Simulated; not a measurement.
RbCl (CsCl type) was relaxed with 5 functionals, cell and atoms free, the symmetry of the start kept (meshes: PBE 6×6×6, r2SCAN 6×6×6, PBEsol 6×6×6, LDA 6×6×6, HSE06 4×4×4). The cell comes from a prototype generator: it can be a known phase or a hypothetical one. Spin polarisation is off.

The LDA result:
Space group Pm-3m (No. 221). a = 3.786 Å, b = 3.786 Å, c = 3.786 Å, α = 90.00°, β = 90.00°, γ = 90.00°

| atom | site | symmetry | x | y | z |
| --- | --- | --- | --- | --- | --- |
| Rb | 1a | m-3m | 0.0000 | 0.0000 | 0.0000 |
| Cl | 1b | m-3m | 0.5000 | 0.5000 | 0.5000 |

The symmetry is Pm-3m (No. 221, cubic); a = 3.786 Å in the conventional setting, 27.12 Å³ an atom. Rb is surrounded by 8 Cl at 3.28 Å; Cl is surrounded by 8 Rb at 3.28 Å.

(1) Order the functionals by the relaxed volume, smallest first.
A. HSE06
B. PBEsol
C. r2SCAN
D. PBE
E. LDA

(2) How does the cell change with PBEsol?

(3) What lattice does r2SCAN give?

(4) Held at the r2SCAN cell, what mean stress do LDA and PBE find, and does its sign point to their own minimum?

Results:

(1) E (27.12 Å³/atom), B (29.40 Å³/atom), C (30.41 Å³/atom), A (31.29 Å³/atom), D (32.04 Å³/atom).

(2) a = 3.889 Å; the volume differs by +8.4 % from LDA's. Rb is surrounded by 8 Cl at 3.37 Å; Cl is surrounded by 8 Rb at 3.37 Å.

(3) a = 3.932 Å; the volume differs by +12.1 % from LDA's. Rb has 8 Cl at 3.41 Å; Cl has 8 Rb at 3.41 Å.

(4) Yes. LDA -2.30 GPa, and its relaxed volume is -10.8 % from r2SCAN's; PBE +0.99 GPa, and its relaxed volume is +5.4 % from r2SCAN's. Compression counts positive, so a positive stress asks for a larger cell.

Wall time of the runs with 2 atoms in the input: LDA single point, 0.91 s; PBE band structure, 1.6 s; LDA relaxation, 2.8 s; PBEsol relaxation, 3.8 s; PBE relaxation, 4.4 s; r2SCAN relaxation, 9.3 s; HSE06 relaxation, 35 s. They ran on 2 threads (processor not recorded). Each time covers all that its run computed. The program was a development build.
